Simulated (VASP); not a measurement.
# Polymorphs of BaTiO3

Wanted: relative energies and volumes of the phases of BaTiO3 at several levels. Phases are named by their space groups. The structure below is that of the Pm-3m phase.

Calculated with VASP 6.6.1; LDA, no spin polarisation; plane waves and PAW (Ba_sv_GW, Ti_sv, O), in the first sound run; inputs show where later runs differ.

## (1) Starting point

It takes space group Pm-3m (No. 221, cubic). Conventional cell: a = 4.007 Å, b = 4.007 Å, c = 4.007 Å, α = 90.00°, β = 90.00°, γ = 90.00°. Ba has 12 O at 2.83 Å nearest. Nearest to Ti lie 6 O at 2.00 Å. Nearest to O lie 2 Ti at 2.00 Å and 4 Ba at 2.83 Å. Farther neighbours and most contacts between anions are not listed.

Coordinates:

```
Ba Ti O
1.0
     4.00730    0.00000    0.00000
     0.00000    4.00730    0.00000
     0.00000    0.00000    4.00730
Ba Ti O
1 1 3
Direct
  0.50000 0.50000 0.50000
  0.00000 0.00000 0.00000
  0.50000 0.00000 0.00000
  0.00000 0.50000 0.00000
  0.00000 0.00000 0.50000
```

## (2) Relax the crystal, LDA

One member in full, the Pm-3m phase: cell and atoms relax with the symmetry of the start.

This step took 2 runs in a row; the last is shown.

Level: LDA, no spin polarisation; plane waves and PAW (Ba_sv_GW, Ti_sv, O).

Input file INCAR:

```
SYSTEM = BaTiO3
PREC = Accurate
ENCUT = 520
EDIFF = 1E-07
NELM = 120
ISMEAR = 0
SIGMA = 0.02
LREAL = .FALSE.
ALGO = Normal
GGA = CA
NBANDS = 26
LASPH = .TRUE.
LORBIT = 11
LWAVE = .FALSE.
LCHARG = .FALSE.
KPAR = 4
IBRION = 2
NSW = 60
ISIF = 3
EDIFFG = -0.01
POTIM = 0.4
```

Input file POSCAR:

```
BaTiO3
1.0
    3.9393812914      0.0000000000      0.0000000000
    0.0000000000      3.9393812914      0.0000000000
    0.0000000000      0.0000000000      3.9393812914
Ba Ti O
1 1 3
Direct
    0.5000000000      0.5000000000      0.5000000000
    0.0000000000      0.0000000000      0.0000000000
    0.5000000000      0.0000000000      0.0000000000
    0.0000000000      0.5000000000      0.0000000000
    0.0000000000      0.0000000000      0.5000000000
```

Input file KPOINTS:

```
Automatic mesh
0
Gamma
6 6 6
0 0 0
```

Potentials, in the order of the species: Ba_sv_GW, Ti_sv and O (LDA family, release 64).

The run is started by

```sh
> mpirun -np 4 vasp_std
```

Log:

```text
[banner, memory and clock lines left out]
running    4 mpi-ranks, on    1 nodes
[...]
LDA part: xc-table for (Slater(with rela. corr.)+CA(PZ))
 , standard interpolation
 POSCAR, INCAR and KPOINTS ok, starting setup
[...]
entering main loop
       N       E                     dE             d eps       ncg     rms          rms(c)
DAV:   1     0.525930684208E+03    0.52593E+03   -0.18652E+04  1040   0.169E+03
DAV:   2     0.144203000163E+01   -0.52449E+03   -0.51220E+03  1400   0.462E+02
DAV:   3    -0.555341791037E+02   -0.56976E+02   -0.54476E+02  1410   0.181E+02
DAV:   4    -0.583988378801E+02   -0.28647E+01   -0.28587E+01  1750   0.373E+01
[...]
DAV:  18    -0.472598048180E+02    0.15994E-04   -0.46947E-05  1730   0.475E-02    0.286E-01
DAV:  19    -0.472598014490E+02    0.33690E-05   -0.14679E-05  1302   0.254E-02    0.733E-02
DAV:  20    -0.472598013735E+02    0.75430E-07   -0.60130E-07  1460   0.630E-03
   1 F= -.47259801E+02 E0= -.47259801E+02  d E =-.472598E+02
[...]
reached required accuracy - stopping structural energy minimisation
```

The job ended after 10 s (4 MPI ranks of Intel Xeon 6975P-C (Granite Rapids), shared host; peak memory 0.67 GiB).

The logs omit lines about the potential files and the build; timing stands in the text.

Parts of OUTCAR (step 2):

```text
  Total        0.0004393      0.0004393      0.0004393      0.0000000      0.0000000     -0.0000000
  in kB        0.0115131      0.0115131      0.0115131      0.0000000      0.0000000     -0.0000000
  external PRESSURE =       0.0115131 kB  Pullay stress =       0.0000000 kB

 POSITION                                       TOTAL-FORCE (eV/Angst)
 -----------------------------------------------------------------------------------
      1.96969      1.96969      1.96969         0.000000      0.000000      0.000000
      0.00000      0.00000      0.00000         0.000000      0.000000      0.000000
      1.96969      0.00000      0.00000         0.000000      0.000000      0.000000
      0.00000      1.96969      0.00000         0.000000      0.000000      0.000000
      0.00000      0.00000      1.96969         0.000000      0.000000      0.000000
 -----------------------------------------------------------------------------------
    total drift:                                0.000000     -0.000000      0.000000

  FREE ENERGIE OF THE ION-ELECTRON SYSTEM (eV)
  ---------------------------------------------------
  free  energy   TOTEN  =       -47.2598013735 eV

  energy  without entropy=      -47.2598013735  energy(sigma->0) =      -47.25980137

 reached required accuracy - stopping structural energy minimisation

[... 3 further parts left out ...]
[key lines of the parts left out:]
E-fermi :   5.6344
```

This run gave:

| Quantity | Value |
| --- | --- |
| energy(sigma→0) of the program | -47.2598 eV |
| stress, compression positive | xx, yy, zz 0.00, 0.00, 0.00 GPa |
| volume | 61.134 Å³ |
| ionic steps | 1 |

## (3) Energy at another level, r2SCAN

The relaxed cell is held, and its energy is taken at another level.

Level: r2SCAN, no spin polarisation; plane waves and PAW (Ba_sv_GW, Ti_sv, O).

Input file INCAR:

```
SYSTEM = BaTiO3
PREC = Accurate
ENCUT = 520
EDIFF = 1E-06
NELM = 100
ISMEAR = 0
SIGMA = 0.02
LREAL = .FALSE.
ALGO = Normal
METAGGA = R2SCAN
LASPH = .TRUE.
NBANDS = 26
LORBIT = 11
LWAVE = .FALSE.
LCHARG = .FALSE.
KPAR = 4
```

POSCAR is that of step 2.

KPOINTS is that of step 2.

The run is started by

```sh
> mpirun -np 4 vasp_std
```

Log:

```text
[banner, memory and clock lines left out]
running    4 mpi-ranks, on    1 nodes
[...]
|                                                                             |
|               ----> ADVICE to this user running VASP <----                  |
|                                                                             |
|     You enforced a specific xc type in the INCAR file but a different       |
|     [... a line on the potential file left out ...]
|     I HOPE YOU KNOW WHAT YOU ARE DOING!                                     |
|                                                                             |

 LDA part: xc-table for (None), standard interpolation
 POSCAR, INCAR and KPOINTS ok, starting setup
[...]
entering main loop
       N       E                     dE             d eps       ncg     rms          rms(c)
DAV:   1    -0.927828482840E+02   -0.92783E+02   -0.19016E+04  1040   0.172E+03
DAV:   2    -0.642527432164E+03   -0.54974E+03   -0.53755E+03  1392   0.483E+02
DAV:   3    -0.701468870487E+03   -0.58941E+02   -0.57369E+02  1528   0.187E+02
DAV:   4    -0.703752753051E+03   -0.22839E+01   -0.22784E+01  1718   0.335E+01
[...]
DAV:  21    -0.679966640109E+03    0.94244E-05   -0.14950E-05  1438   0.275E-02    0.501E-02
DAV:  22    -0.679966638322E+03    0.17871E-05   -0.19573E-05  1302   0.264E-02    0.360E-02
DAV:  23    -0.679966638097E+03    0.22465E-06   -0.22706E-06   914   0.179E-02
   1 F= -.67996664E+03 E0= -.67996664E+03  d E =-.222805E-15
```

The job ended after 44 s (4 MPI ranks; peak memory 0.79 GiB; 2.3 min of CPU time).

OUTCAR, selected parts (step 3):

```text
  Total        3.3091522      3.3091522      3.3091522     -0.0000000     -0.0000000     -0.0000000
  in kB       86.7247936     86.7247936     86.7247936     -0.0000000     -0.0000000     -0.0000000
  external PRESSURE =      86.7247936 kB  Pullay stress =       0.0000000 kB

  FREE ENERGIE OF THE ION-ELECTRON SYSTEM (eV)
  ---------------------------------------------------
  free  energy   TOTEN  =      -679.9666380972 eV

  energy  without entropy=     -679.9666380972  energy(sigma->0) =     -679.96663810

[... 3 parts as in an earlier step ...]

[... 1 further part left out ...]
[key lines of the parts left out:]
E-fermi :   5.7000
```

This run gave:

* energy(sigma→0) of the program: -679.9666 eV
* stress, compression positive: xx, yy, zz 8.67, 8.67, 8.67 GPa

The run ends at a pressure of 8.67 GPa.

## (4) Energy at another level, r2SCAN+rVV10

The relaxed cell is held, and its energy is taken at another level.

Level: r2SCAN with rVV10, no spin polarisation; plane waves and PAW (Ba_sv_GW, Ti_sv, O).

Changes to INCAR since step 3:

```diff
@@ -10,2 +10,6 @@
 METAGGA = R2SCAN
+LUSE_VDW = .TRUE.
+IVDW_NL = 2
+BPARAM = 11.95
+CPARAM = 0.0093
 LASPH = .TRUE.
```

POSCAR is that of step 3.

KPOINTS is that of step 3.

The run is started by

```sh
> mpirun -np 4 vasp_std
```

Log:

```text
[banner, memory and clock lines left out]
running    4 mpi-ranks, on    1 nodes
[...]
|                                                                             |
|               ----> ADVICE to this user running VASP <----                  |
|                                                                             |
|     You have switched on vdW-DFT.                                           |
|     This routine was written and supplied by Jiri Klimes. We recommend      |
|     that you carefully read and cite the following publications:            |
|       J. Klimes, D.R. Bowler, A. Michelides                                 |
|          J. Phys.: Cond Matt. 22 022201 (2010)                              |
|       J. Klimes, D.R. Bowler, A. Michelides                                 |
|          Phys. Rev. B. 83, 195131 (2011)                                    |
|     and references therein.                                                 |
|                                                                             |

 [... a notice as in an earlier step ...]

 LDA part: xc-table for (None), standard interpolation
 POSCAR, INCAR and KPOINTS ok, starting setup
[...]
entering main loop
       N       E                     dE             d eps       ncg     rms          rms(c)
Total rVV10 correction in eV:      0.9411235    45.0240304
Total rVV10 correction in eV:      0.9411235    45.0240304
Total rVV10 correction in eV:      0.9411235    45.0240304
Total rVV10 correction in eV:      0.9411235    45.0240304
DAV:   1    -0.924416096997E+02   -0.92442E+02   -0.19005E+04  1040   0.172E+03
DAV:   2    -0.641596590963E+03   -0.54915E+03   -0.53703E+03  1392   0.482E+02
DAV:   3    -0.700386864621E+03   -0.58790E+02   -0.57243E+02  1540   0.187E+02
DAV:   4    -0.702658190752E+03   -0.22713E+01   -0.22657E+01  1710   0.336E+01
DAV:   5    -0.702797452007E+03   -0.13926E+00   -0.13919E+00  1552   0.685E+00    0.266E+01
Total rVV10 correction in eV:      0.9993234    45.0240292
Total rVV10 correction in eV:      0.9993234    45.0240292
Total rVV10 correction in eV:      0.9993234    45.0240292
Total rVV10 correction in eV:      0.9993234    45.0240292
DAV:   6    -0.678159144876E+03    0.24638E+02   -0.47858E+01  1368   0.752E+01    0.627E+00
Total rVV10 correction in eV:      1.0062941    45.0240292
Total rVV10 correction in eV:      1.0062941    45.0240292
Total rVV10 correction in eV:      1.0062941    45.0240292
Total rVV10 correction in eV:      1.0062941    45.0240292
DAV:   7    -0.678854568212E+03   -0.69542E+00   -0.65794E+00  1342   0.183E+01    0.136E+01
Total rVV10 correction in eV:      1.0066678    45.0240293
Total rVV10 correction in eV:      1.0066678    45.0240293
Total rVV10 correction in eV:      1.0066678    45.0240293
Total rVV10 correction in eV:      1.0066678    45.0240293
[...]
DAV:  12    -0.679003049860E+03    0.54768E-01   -0.76102E-02  1164   0.310E+00    0.219E+01
Total rVV10 correction in eV:      1.0223683    45.0240293
Total rVV10 correction in eV:      1.0223683    45.0240293
Total rVV10 correction in eV:      1.0223683    45.0240293
Total rVV10 correction in eV:      1.0223683    45.0240293
DAV:  13    -0.678972802989E+03    0.30247E-01   -0.32735E-02  1320   0.164E+00    0.158E+01
Total rVV10 correction in eV:      1.0229540    45.0240293
Total rVV10 correction in eV:      1.0229540    45.0240293
Total rVV10 correction in eV:      1.0229540    45.0240293
Total rVV10 correction in eV:      1.0229540    45.0240293
DAV:  14    -0.678953043721E+03    0.19759E-01   -0.27204E-02  1270   0.159E+00    0.998E+00
Total rVV10 correction in eV:      1.0236600    45.0240293
Total rVV10 correction in eV:      1.0236600    45.0240293
Total rVV10 correction in eV:      1.0236600    45.0240293
Total rVV10 correction in eV:      1.0236600    45.0240293
DAV:  15    -0.678942278423E+03    0.10765E-01   -0.46027E-02  1280   0.217E+00    0.263E+00
Total rVV10 correction in eV:      1.0236660    45.0240293
Total rVV10 correction in eV:      1.0236660    45.0240293
Total rVV10 correction in eV:      1.0236660    45.0240293
Total rVV10 correction in eV:      1.0236660    45.0240293
DAV:  16    -0.678942501149E+03   -0.22273E-03   -0.86185E-03  1482   0.836E-01    0.445E-01
Total rVV10 correction in eV:      1.0235877    45.0240293
Total rVV10 correction in eV:      1.0235877    45.0240293
Total rVV10 correction in eV:      1.0235877    45.0240293
Total rVV10 correction in eV:      1.0235877    45.0240293
DAV:  17    -0.678942535457E+03   -0.34308E-04   -0.78848E-04  1396   0.254E-01    0.105E+00
Total rVV10 correction in eV:      1.0233353    45.0240293
Total rVV10 correction in eV:      1.0233353    45.0240293
Total rVV10 correction in eV:      1.0233353    45.0240293
Total rVV10 correction in eV:      1.0233353    45.0240293
DAV:  18    -0.678941997361E+03    0.53810E-03   -0.11849E-03  1398   0.309E-01    0.493E-01
Total rVV10 correction in eV:      1.0233160    45.0240293
Total rVV10 correction in eV:      1.0233160    45.0240293
Total rVV10 correction in eV:      1.0233160    45.0240293
Total rVV10 correction in eV:      1.0233160    45.0240293
DAV:  19    -0.678941929881E+03    0.67480E-04   -0.32183E-04  1408   0.179E-01    0.908E-02
Total rVV10 correction in eV:      1.0233356    45.0240293
Total rVV10 correction in eV:      1.0233356    45.0240293
Total rVV10 correction in eV:      1.0233356    45.0240293
Total rVV10 correction in eV:      1.0233356    45.0240293
DAV:  20    -0.678941917631E+03    0.12251E-04   -0.45196E-05  1630   0.639E-02    0.952E-02
Total rVV10 correction in eV:      1.0233401    45.0240293
Total rVV10 correction in eV:      1.0233401    45.0240293
Total rVV10 correction in eV:      1.0233401    45.0240293
Total rVV10 correction in eV:      1.0233401    45.0240293
DAV:  21    -0.678941917940E+03   -0.30941E-06   -0.77652E-06  1248   0.194E-02
Total rVV10 correction in eV:      1.0232961    45.0240293
Total rVV10 correction in eV:      1.0232961    45.0240293
Total rVV10 correction in eV:      1.0232961    45.0240293
Total rVV10 correction in eV:      1.0232961    45.0240293
Total rVV10 correction in eV:      1.0233225    45.0240293
Total rVV10 correction in eV:      1.0233225    45.0240293
Total rVV10 correction in eV:      1.0233225    45.0240293
Total rVV10 correction in eV:      1.0233225    45.0240293
   1 F= -.67894192E+03 E0= -.67894192E+03  d E =-.376700-100
```

Run time: 73 s. Hardware: 4 MPI ranks; peak memory 1.2 GiB; 3.9 min of CPU time.

From OUTCAR (step 4):

```text
  LATTYP: Found a simple cubic cell.
 ALAT       =     3.9393812914

 Subroutine GETGRP returns: Found 48 space group operations
 (whereof 48 operations were pure point group operations)

The static configuration has the point symmetry O_h .

 Found     20 irreducible k-points:

   dimension x,y,z NGX =    30 NGY =   30 NGZ =   30
   dimension x,y,z NGXF=    60 NGYF=   60 NGZF=   60

   ENCUT  =  520.0 eV  38.22 Ry    6.18 a.u.   7.32  7.32  7.32*2*pi/ulx,y,z

   NELECT =      40.0000    total number of electrons

 E-fermi :   5.8820

 k-point     1 :       0.0000    0.0000    0.0000
  band No.  band energies     occupation
    ...
     16       4.3520      2.00000
     17       4.3520      2.00000
     18       5.5165      2.00000
     19       5.5165      2.00000
     20       5.5165      2.00000
     21       7.8764      0.00000
     22       7.8764      0.00000
     23       7.8764      0.00000
     24      10.1603      0.00000
     25      10.1603      0.00000
    ...

 k-point     2 :       0.1667    0.0000    0.0000
  band No.  band energies     occupation
    ...
     16       4.0866      2.00000
     17       4.1263      2.00000
     18       4.8656      2.00000
     19       5.3188      2.00000
     20       5.3188      2.00000
     21       7.9106      0.00000
     22       8.4146      0.00000
     23       8.4146      0.00000
     24      10.1643      0.00000
     25      10.9172      0.00000
    ...

  Total        2.7190090      2.7190090      2.7190090      0.0000000      0.0000000      0.0000000
  in kB       71.2585813     71.2585813     71.2585813      0.0000000      0.0000000      0.0000000
  external PRESSURE =      71.2585813 kB  Pullay stress =       0.0000000 kB

  FREE ENERGIE OF THE ION-ELECTRON SYSTEM (eV)
  ---------------------------------------------------
  free  energy   TOTEN  =      -678.9419179399 eV

  energy  without entropy=     -678.9419179399  energy(sigma->0) =     -678.94191794

 total charge
# of ion       s       p       d       f       tot
--------------------------------------------------
    1        1.974   5.786   0.320   0.083   8.164
    2        2.219   6.300   1.673   0.000  10.192
    3        1.571   3.521   0.000   0.000   5.092
    4        1.571   3.521   0.000   0.000   5.092
    5        1.571   3.521   0.000   0.000   5.092
--------------------------------------------------
tot          8.907  22.649   1.993   0.083  33.632

[... 3 parts as in an earlier step ...]

[... 7 further parts left out ...]
```

Read from the output:

| Quantity | Value |
| --- | --- |
| energy(sigma→0) of the program | -678.9419 eV |
| stress, compression positive | xx, yy, zz 7.13, 7.13, 7.13 GPa |

The run ends at a pressure of 7.13 GPa.

[end of part 1 of 2]

[Lines on the potential files, build, host, timing and source positions are cut from VASP's logs without a mark.]

[Logs are printed without paths, hosts, clocks, repeated set-up lines and the standing remarks that a program may print on its own settings, such as how far it seeks lower states.]

[Hosts, paths, dates, database ids (printed as entryN), source tags and the programs' standing remarks are cut or masked in the printed files.]

[In band tables of VASP the shares of atoms and orbitals are scaled to a sum of 1 inside the atoms' spheres.]
